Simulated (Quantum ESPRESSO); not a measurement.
Runs of Quantum ESPRESSO 7.5 on NaBI. It takes space group P6_3mc (No. 186, hexagonal). The conventional cell has a = 4.621 Å, b = 4.621 Å, c = 7.543 Å, α = 90.00°, β = 90.00°, γ = 120.00°. Around Na (site symmetry 3m) lie 3 I at 3.05 Å and 6 B at 3.15 to 3.39 Å. Around B (site symmetry 3m) lie 3 I at 2.74 Å. Around I (site symmetry 3m) lie 3 B at 2.74 Å and 3 Na at 3.05 Å. The cell was built by a generator and needn't be a form met in nature.

```csv
task,level,potentials or basis,cutoff (eV),smearing,diago david ndim,mixing ndim,startingwfc,other keys,gap on the mesh (eV),pressure (GPa),largest force (eV/Å)
band structure,BLYP+D3(BJ),JTH 2.0 PBE,490,fermi-dirac 0.025 eV,4,12,-,diago_david_ndim = 4; smearing = fermi-dirac; width = 0.025; …,none,3.1,0.61
real-space fields,RPBE+D3,SSSP 1.3 efficiency PBE,1116,gaussian 0.05 eV,-,-,atomic,startingwfc = atomic; ecut_scale = 1.5,none,(a),(b)
real-space fields,PBE+D3(BJ),GBRV 1.5 PBEsol,612,cold 0.05 eV,-,-,-,-,none,1.7,0.70
single point,PBE,SSSP 1.3 efficiency PBE,748,fermi-dirac 0.05 eV,-,-,-,-,none,2.5,0.69
```

Alike in all rows: no spin polarisation; cell as given; k mesh 7 × 7 × 4.

Problem. Estimate the missing entries.

Solution. (a) 3.4; (b) 0.81.

Caveats: the potentials were made for another functional, which shifts forces and pressure (some runs); pairwise dispersion overbinds metals, which lowers pressure and volume (some runs); the cutoff is low for these files, which shifts pressure and relaxed volume (some runs); spin-orbit coupling is left out, which moves the levels of the heavy elements (some runs).

A k mesh can miss the band edges, and the runs leave out spin-orbit coupling on I.

A gap of «none» marks a metal or a gap under the smearing width.

Cost: 4 timed runs behind this (inputs of 6 atoms) took 48 s to 1.8 min of wall time each, on one thread of Intel Xeon 6975P-C (Granite Rapids). Of these: PBE single point, 53 s; BLYP+D3(BJ) band structure, 61 s. Each time covers all that its run computed. The hosts were shared, so the times are rough.
